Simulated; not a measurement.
# Trial structures of TiGa6: starts and ends

Theory: DFT PBE, scalar-relativistic, plane waves, PAW. All cells share a 420 eV cutoff and Γ-centred k meshes spaced about 0.3 Å⁻¹ or finer (0.25 for metals, 2π included). Collinear spin in cells that started with moments and kept them past the coarse steps, no spin elsewhere.

Each guess was relaxed in cell and atoms at zero pressure, within the symmetry of its start. These are static total energies at zero pressure. Coordination counts all near atoms (those within 1.25 times the shortest distance at each site; a slash parts the counts of unlike sites).

| guess | made from | start group | V start (Å³/atom) | end group | V end (Å³/atom) | coordination at the end | gap on mesh (eV) | E over the lowest end (meV/atom) |
| --- | --- | --- | --- | --- | --- | --- | --- | --- |
| 1 | random cell | P6/m | 18.0 | P6/m | 17.4 | Ti 14, Ga 9 | 0 | 85 |
| 2 | Zn6Mo type | Fm-3m | 18.8 | ? | ? | ? | ? | ? |
| 3 | random cell | R32 | 21.9 | R-3m | 17.7 | Ti 12, Ga 9 | 0 | 134 |
| 4 | random cell | P4/mmm | 18.1 | P4/mmm | 17.5 | Ti 12, Ga 8/10/12 | 0 | 40 |
| 5 | random cell | P4/mmm | 21.3 | P4/mmm | 17.7 | Ti 12, Ga 10 | 0 | 0 |

Guess 2 as it starts:

```cif
data_structure
_symmetry_space_group_name_H-M 'P 1'
_symmetry_Int_Tables_number 1
_cell_length_a 5.7078
_cell_length_b 5.7078
_cell_length_c 5.7078
_cell_angle_alpha 60.000
_cell_angle_beta 60.000
_cell_angle_gamma 60.000
_cell_volume 131.49
loop_
_atom_site_label
_atom_site_type_symbol
_atom_site_fract_x
_atom_site_fract_y
_atom_site_fract_z
_atom_site_occupancy
Ti1 Ti 0.00000 0.00000 0.00000 1
Ga1 Ga 0.50000 0.50000 0.00000 1
Ga2 Ga 0.50000 0.00000 0.50000 1
Ga3 Ga 0.00000 0.00000 0.50000 1
Ga4 Ga 0.00000 0.50000 0.00000 1
Ga5 Ga 0.00000 0.50000 0.50000 1
Ga6 Ga 0.50000 0.00000 0.00000 1
```

Q: Fill in the missing row: what does this guess relax into, and where does it rank?

A: It ends in space group Fm-3m (No. 225), with a = 7.928 Å, 17.8 Å³/atom and no gap; its coordination is Ti 12, Ga 10. It lies 30 meV/atom over the lowest end, above guess 5 and below guess 4. Counting all near atoms, this end and the lowest (guess 5) both have Ti 12, Ga 10.

```
Ti Ga
1.0
     0.00000    3.96376    3.96376
     3.96376    0.00000    3.96376
     3.96376    3.96376    0.00000
Ti Ga
1 6
Direct
  0.00000 0.00000 0.00000
  0.50000 0.50000 0.00000
  0.50000 0.00000 0.50000
  0.00000 0.00000 0.50000
  0.00000 0.50000 0.00000
  0.00000 0.50000 0.50000
  0.50000 0.00000 0.00000
```

Energies over the elements count from the elements' standard structures at the same level, with no fitted energy shifts.

Q: Is the lowest end bound against the elements?

A: Yes: its formation energy is −0.20 eV/atom. It lies below the elements, which doesn't yet make it stable against other compounds or structures.

The k mesh leaves some 4 meV/atom of noise in the energy of each metallic cell. Cells relaxed within their symmetry can be saddle points. A lower structure may well exist outside this small set. Some candidate types were left out of the draw beforehand, so a known form may be missing.

Time and hardware: 10 of the runs behind this (inputs of 7 atoms; 1 unconverged or failed) lasted 16 s to 7.9 min of wall time each (median 98 s), on one thread of Intel Xeon at 2.7 GHz. Launch command: `dft run input.yaml --threads 1 --pin off --max-ram 2560MiB --backend cpu --events-out ev --progress --plain --runs-dir out`. The hosts were shared, and the program was a development build.
